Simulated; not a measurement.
Level of theory: DFT PBE, scalar-relativistic, plane waves, PAW. Cutoff 420 eV, Γ-centred meshes of about 0.25 Å⁻¹ or finer for metals and 0.3 Å⁻¹ for insulators (2π included), Gaussian smearing. No spin polarisation.

These relaxed cells of Zn3CdS4 both derive from the wurtzite structure, more or less distorted, and differ in how Zn and Cd are arranged on its sites.

Cell 1.

```xyz
16
Lattice="7.8604 0.0000 0.0000 0.0000 6.8033 0.0000 0.0000 0.0000 6.4356" Properties=species:S:1:pos:R:3 pbc="T T T"
Zn    5.9023    4.5195    3.2210
Zn    1.9581    4.5195    3.2210
Zn    0.0000    1.1831    3.2295
Zn    1.9721    2.2838    0.0032
Zn    5.8883    2.2838    0.0032
Zn    3.9302    5.6202    0.0117
Cd    3.9302    1.1196    3.2352
Cd    0.0000    5.6837    0.0174
S     1.8633    2.3255    2.3657
S     0.0000    5.7074    2.5770
S     3.9302    5.5204    2.3739
S     5.9971    2.3255    2.3657
S     3.9302    1.0959    5.7948
S     0.0000    1.2829    5.5917
S     5.7935    4.4779    5.5835
S     2.0669    4.4779    5.5835
```

Cell 2.

```xyz
8
Lattice="3.9196 0.0000 0.0000 -1.9598 3.3945 0.0000 0.0000 0.0000 12.9628" Properties=species:S:1:pos:R:3 pbc="T T T"
Zn    1.9598    1.1315    9.5959
Zn    0.0000    2.2630    6.4831
Zn    1.9598    1.1315    3.3632
Cd    0.0000    2.2630    0.0501
S     0.0000    2.2630    8.8446
S     1.9598    1.1315    5.7244
S     1.9598    1.1315   11.9471
S     0.0000    2.2630    2.6021
```

Question: Which ordering is lower in energy, and by how much?

Answer: Cell 1 (Pmn2_1) is lower; cell 2 (P3m1) lies 16 meV/atom higher. Cell 1, 21.5 Å³/atom, gap 1.74 eV on its mesh: Zn on a site of symmetry 1 is surrounded by 4 S at 2.36–2.38 Å; around Zn on a site of symmetry m lie 4 S at 2.35–2.37 Å; Cd is surrounded by 4 S at 2.55–2.56 Å; S on a site of symmetry 1 has 3 Zn at 2.35–2.37 Å and 1 Cd at 2.55 Å; 2 more sites not described. Cell 2, 21.6 Å³/atom, gap 1.52 eV on its mesh: around Zn on its first site lie 4 S at 2.35–2.38 Å; Zn on its second site has 4 S at 2.36–2.39 Å; Cd is surrounded by 4 S at 2.50–2.55 Å; S on its first site has 4 Zn at 2.36–2.38 Å; 4 more sites not described.

Kohn–Sham gaps at this level usually fall short of measured ones. With atoms moved at random, cell 1 came back. Cell 2 had no clear such test and can be a saddle point. Other orderings may lie lower.

Time and hardware: of two of the runs behind this (PBE cell relaxation; inputs of 8 to 16 atoms), the shorter took 2.1 min of wall time and the longer 6.3 min, on one thread of Intel Xeon Platinum 8259CL (Skylake/Cascade Lake). Launch command: `dft run input.yaml --threads 1 --pin off --max-ram 2560MiB --backend cpu --events-out ev --progress --plain --runs-dir out`. The hosts were shared with other jobs. The program was a development build.
